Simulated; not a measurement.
An input:

```yaml
crystal:
  lattice:
    - [3.2308470165, 0.0, 0.0]
    - [-1.6154235082, 2.7979955921, 0.0]
    - [0.0, 0.0, 10.3594018072]
  atoms:
    - { symbol: Hf, position: [0.0, 1.0, 1.0] }
    - { symbol: Hf, position: [0.0, 1.0, 0.5] }
    - { symbol: Hf, position: [0.3333333333, 0.6666666667, 0.25] }
    - { symbol: Hf, position: [0.6666666667, 0.3333333333, 0.75] }
hamiltonian:
  xc: lda
  pseudopotentials:
    kind: paw
    paw:
      Hf: "pseudopotentials/Hf.paw"
basis:
  ecutwfc: 420
  fft_grid_basis: typed
kpoints:
  mp_grid: { grid: [13, 13, 4], shift: [0, 0, 0] }
magnetization:
  spin_polarized: false
scf:
  occupations: { method: fermi_dirac, width: 0.1 }
  lower_state_search: "off"
output:
  stress: true
```

and its output:

```
Warning: the record states the generating functional pbe (its physics header spells it `PBE`), which answers neither for hamiltonian.xc's functional nor for the lda family's — results may be inconsistent (PPs are generated against a specific XC)
Engine: dft, x86_64-unknown-linux-gnu
Pseudopotentials: kind: paw
Pseudopotential: Hf, paw, valence charge 26, recommended cutoff 420 eV (normal) 
Functional definition: SPW92
  exchange = slater_x
  correlation = pw_c
Crystal: 4 atoms, lattice volume = 93.648 Å³
Basis set: ecut = 420 eV, 1883 PW (Γ)
Bands: 63, of which v1, the nominal top of the filled ones, is band 52 counted from 1 (51 counted from 0)
Symmetry: 24 space group operations
Space group: P63/mmc (ITA 194), of the structure as read, at distance tolerance 4.5e-5 Å
k-points: 63 of 676
Non-local potential: Hf, projectors of the file, l = 0: 3, l = 1: 2, l = 2: 2, l = 3: 3
PAW form: soft (Blöchl's): semilocal exchange-correlation on the pseudo side does not see the compensation charge
PAW frozen core: Hf, regenerated for the run's functional, and the local potential with it (the file was generated under x = pbe(κ = 0.804, μ = 0.2195149727645171), c = pbe(β = 0.06672455060314922))
PAW one-centre angular grid: Hf, 590 points (default); XC on 64 Gauss nodes
Initial density: superposition of atomic densities (neutral atoms: chi_scale 0, normalization atom), corrected by the library's trained network
Initial wavefunctions: pseudopotential atomic-orbital guess
Functional: x = slater, c = lda
SCF iter   1: F=—  HF=-61906.926618 eV  |F-HF|=—  |Δ(HF+E_count)|=         —  Δρ=4.68e-3  dr2=1.96e-2  ethr=1.77e-3  ⟨swp⟩=4.4  Hψ=11390  notcnv=0  defer=16
SCF iter   2: F=—  HF=-61906.925083 eV  |F-HF|=—  |Δ(HF+E_count)|=   1.54e-3  Δρ=2.82e-3  dr2=6.35e-3  ethr=1.88e-5  ⟨swp⟩=2.9  Hψ=7130  notcnv=0  defer=21
SCF iter   3: F=—  HF=-61906.924735 eV  |F-HF|=—  |Δ(HF+E_count)|=   3.47e-4  Δρ=9.96e-4  dr2=1.08e-3  ethr=6.11e-6  ⟨swp⟩=2.0  Hψ=5893  notcnv=0  defer=21
SCF iter   4: F=—  HF=-61906.924168 eV  |F-HF|=—  |Δ(HF+E_count)|=   5.67e-4  Δρ=3.32e-4  dr2=9.18e-5  ethr=1.04e-6  ⟨swp⟩=2.0  Hψ=7103  notcnv=0  defer=21
SCF iter   5: F=—  HF=-61906.924133 eV  |F-HF|=—  |Δ(HF+E_count)|=   3.53e-5  Δρ=1.02e-4  dr2=8.40e-6  ethr=8.82e-8  ⟨swp⟩=2.1  Hψ=7207  notcnv=0  defer=21
SCF iter   6: F=—  HF=-61906.924133 eV  |F-HF|=—  |Δ(HF+E_count)|=   4.39e-7  Δρ=3.74e-5  dr2=2.92e-6  ethr=8.07e-9  ⟨swp⟩=2.3  Hψ=7175  notcnv=0  defer=21
SCF iter   7: F=—  HF=-61906.924131 eV  |F-HF|=—  |Δ(HF+E_count)|=   2.03e-6  Δρ=1.71e-5  dr2=2.13e-7  ethr=2.81e-9  ⟨swp⟩=2.0  Hψ=7260  notcnv=0  defer=21
SCF iter   8: F=-61906.924131 eV  HF=-61906.924131 eV  |F-HF|=1.01e-8  |Δ(HF+E_count)|=   1.93e-8  Δρ=4.55e-6  dr2=2.21e-8  ethr=9.62e-11  ⟨swp⟩=5.7  Hψ=17589  notcnv=0
SCF 1 converged in 8 iterations: F = -61906.924131 eV  dr2 = 2.21e-8
SCF converged after 8 iterations
Free energy (F): -61906.924131 eV
Harris-Foulkes:  -61906.924131 eV  (|F-HF|=1.01e-8)
Internal energy: -61906.742043 eV  (E = F + TS)
E sigma→0 (E₀):  -61906.833087 eV
Entropy (-TS):   -0.182088 eV (-45.522 meV/atom)
Fermi energy:    18.476515 eV
--- Per-component energies (eV) ---
  E_band       = -2.110459
  E_kinetic    = 1691.965204
  E_local      = -20827.102053  (includes V_loc(G=0)·N_el)
  E_nonlocal   = -4932.623183
  E_hartree    = 9733.760733
  E_xc         = -1186.874499
  E_vxc        = -1061.783089  (∫ρ·V_xc dr)
  E_paw        = -26741.363513  (= ΣΔE_a)
  E_vpaw       = 5659.918799  (= ΣTr[D̂ρ^β])
  E_aug_tail   = -0.000006  (compensation charges beyond the density's cutoff)
  E_ewald      = -19654.333694
  E_core_change = 9.828970  (= ΣΔE_core)
  E_smearing   = -0.182088  (= −TS)
  E_closure    = 0.000000  (closes the sum)
  Σ components = -61906.924131   (vs F -61906.924131, Δ=0.00e0)
--- Stress (GPa, compression-positive) ---
      -10.703072       0.000000       0.000000
        0.000000     -10.703072       0.000000
        0.000000       0.000000     -11.183619
  P = ⅓ Tr σ = -10.8633 GPa (-108.633 kbar)
```

Launched by

```sh
dft run input.yaml --threads 2 --pin off --max-ram 5120MiB --backend cpu --events-out ev --progress --plain --runs-dir out
```

On 2 threads of Intel(R) Xeon(R) Platinum 8488C (Sapphire Rapids) (shared host) this took about 6.6 s of wall time and 13 s of CPU time.
